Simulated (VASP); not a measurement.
ZrSe2 (1T (CdI2) bulk): gaps by functional in VASP

```
CELL_PARAMETERS angstrom
3.78811 0.00000 0.00000
-1.89406 3.28060 0.00000
0.00000 0.00000 6.18006
ATOMIC_POSITIONS crystal
Zr 0.00000 0.00000 0.00000
Se 0.33333 0.66667 0.25381
Se 0.66667 0.33333 0.74619
```

All runs share this cell. Band v is the last that the valence electrons fill when counted band by band, and c is the next. A negative gap between them is a band overlap, as in a metal.

```tsv
level	gap (eV)	least direct gap (eV)	pressure (GPa)
PBE	0.30	1.05	1.5
LDA	0.22	0.97	-3.5
PBEsol	0.25	1.01	-1.6
```

Time and hardware: 3 timed runs behind this (inputs of 3 atoms) took 32 to 38 s of wall time each, on one MPI rank of Intel Xeon 6975P-C. The hosts were shared with other jobs, which can slow a run.
